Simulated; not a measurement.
## Relaxing In3GaN4

The calculation used an electronic-structure code, DFT PBEsol, scalar-relativistic, plane waves, PAW. Cutoff 420 eV, Γ-centred k mesh, Gaussian smearing, no spin polarisation in the final step.

The start puts In3GaN4 on the sites of a reported Tl3VS4 cell (I-43m, No. 217), with Ga in place of V, In in place of Tl, N in place of S, at a guessed volume.

```
CELL_PARAMETERS angstrom
-3.18555 3.18555 3.18555
3.18555 -3.18555 3.18555
3.18555 3.18555 -3.18555
ATOMIC_POSITIONS crystal
In 0.00000 0.50000 0.50000
In 0.50000 0.00000 0.50000
In 0.50000 0.50000 0.00000
Ga 0.00000 0.00000 0.00000
N 0.33400 0.33400 0.33400
N 0.66600 0.00000 0.00000
N 0.00000 0.00000 0.66600
N 0.00000 0.66600 0.00000
```

Steps on the 4×4×4 mesh (8 atoms). 8 of 8 steps are shown, and the free energy counts from the last. Trial steps that were taken back and renewals of the plane-wave basis can be among the rows.

```tsv
step	ΔF (meV/atom)	V (Å³/atom)	P (GPa)	largest force component (eV/Å)
1	369.1	16.16	-11.83	1.301
2	107.6	13.94	-7.44	0.922
3	7.0	11.91	6.65	0.380
4	-1.9	12.26	-0.45	0.173
5	-3.3	12.32	-0.14	0.012
6	0.1	12.32	-0.50	0.012
7	-0.1	12.27	0.00	0.000
8	0.0	12.27	-0.01	0.000
```

A final relaxation ran on a 10×10×10 mesh. The relaxed crystal, I-43m (No. 217):

```
In Ga N
1.0
    -2.90519    2.90519    2.90519
     2.90519   -2.90519    2.90519
     2.90519    2.90519   -2.90519
In Ga N
3 1 4
Direct
  0.00000 0.50000 0.50000
  0.50000 0.00000 0.50000
  0.50000 0.50000 0.00000
  0.00000 0.00000 0.00000
  0.38620 0.38620 0.38620
  0.61380 0.00000 0.00000
  0.00000 0.00000 0.61380
  0.00000 0.61380 0.00000
```

```yaml
Volume_per_atom: 12.26 Å³
Density: 7.96 g/cm³
Energy_over_the_elements: 0.57 eV/atom
Gap_on_the_10×10×10_mesh: 0 eV (a metal)
```

Formation energies are uncorrected and refer to the elements' standard structures at the same level (N₂ as a molecule).

The final run used a 10×10×10 mesh on its 8-atom cell and 0.10 eV smearing. For metals, differences of a few meV/atom aren't resolved.

Symmetry constrained the relaxation, so the result can be a saddle point.

Closed-shell ions balance this formula, so the missing gap can be the error of a semilocal functional.

Cost: 3 runs of about 1.7 core-minutes in all, on Intel Xeon Platinum 8259CL (Skylake/Cascade Lake) (shared hosts).